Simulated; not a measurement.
**Energy ranking of Cu2Os structures**

These are results of DFT PBE, scalar-relativistic, plane waves, PAW, not measurements. Settings: cutoff 420 eV, Γ-centred meshes spaced at most about 0.3 Å⁻¹, and about 0.25 Å⁻¹ or finer for metals (2π included), Gaussian smearing. No spin polarisation.

Formation energies are uncorrected and refer to the elements' standard structures at the same level.

Temperature and zero-point effects are left out. Only the structures computed here compete, so a lower one can exist. Spin–orbit coupling, which can matter for Os, is left out.

Invented guesses were relaxed alike, and ends that match in structure were merged. ΔE counts from the first row. Coordination counts all near atoms (those within 1.25 times the shortest distance at each site; a plus sign parts nearer from farther groups). The ends were matched against large subsets of the Crystallography Open Database and the Materials Project, so a missing match doesn't prove that a structure is unreported.

```csv
#,reached from,type and space group,atoms,Å³/atom,coordination,ΔE (meV/atom),gap on mesh (eV),in databases
1,"a relaxed cell, shaken at random and relaxed again",R-3m (No. 166),6,13.0,"Cu 12, Os 12",0,0.00,no match
2,MoSi2 (C11b) type (I4/mmm),I4/mmm (No. 139),3,12.9,"Cu 12, Os 12",83,0.00,no match
3,NbS2 type (P6_3/mmc),P6_3/mmc (No. 194),6,13.5,"Cu 10, Os 12",112,0.00,no match
4,cubic Laves (C15) type (Fd-3m),"cubic Laves (C15), Fd-3m (No. 227)",6,12.4,"Cu 6+6, Os 16",179,0.00,no match
5,PbF2 type (Fm-3m),"fluorite, Fm-3m (No. 225)",3,15.8,"Cu 4+6, Os 8",935,0.00,no match
```

The lowest: Space group R-3m (No. 166), trigonal, a = 2.643 Å, c = 38.669 Å. Cu on its first site has 9 Cu at 2.57–2.64 Å and 3 Os at 2.67 Å; around Cu on its second site lie 9 Cu at 2.57–2.64 Å and 3 Os at 2.67 Å; Os on its first site has 6 Os at 2.64 Å and 6 Cu at 2.67 Å; Os on its second site has 6 Os at 2.64 Å and 6 Cu at 2.67 Å. Its energy over the elements is +0.25 eV/atom. It can't be a ground state, since the elements alone are lower. An observed structure of this formula, if there is one, may be missing.

```cif
data_structure
_symmetry_space_group_name_H-M 'R-3m:H'
_symmetry_Int_Tables_number 166
_cell_length_a 2.6431
_cell_length_b 2.6431
_cell_length_c 38.6693
_cell_angle_alpha 90.000
_cell_angle_beta 90.000
_cell_angle_gamma 120.000
_cell_volume 233.96
loop_
_atom_site_label
_atom_site_type_symbol
_atom_site_symmetry_multiplicity
_atom_site_Wyckoff_symbol
_atom_site_fract_x
_atom_site_fract_y
_atom_site_fract_z
_atom_site_occupancy
Cu1 Cu 6 c 0.33333 0.66667 0.77679 1
Cu2 Cu 6 c 0.33333 0.66667 0.94331 1
Os1 Os 3 b 0.66667 0.33333 0.83333 1
Os2 Os 3 a 0.00000 0.00000 0.00000 1
```

The second: Space group I4/mmm (No. 139), tetragonal, a = 2.588 Å, c = 11.555 Å. Cu is surrounded by 8 Cu at 2.59–2.60 Å and 4 Os at 2.68 Å; Os is surrounded by 4 Os at 2.59 Å and 8 Cu at 2.68 Å. Counting all near atoms, the first and the second both have Cu 12, Os 12. Shaken at random and relaxed again, row 3 falls into row 1, 112 meV/atom lower, so it is a saddle point or a shallow minimum. Cells without such a test can be saddle points. Some structure types and database cells were kept out of the candidates from the start, so a known form may be missing.
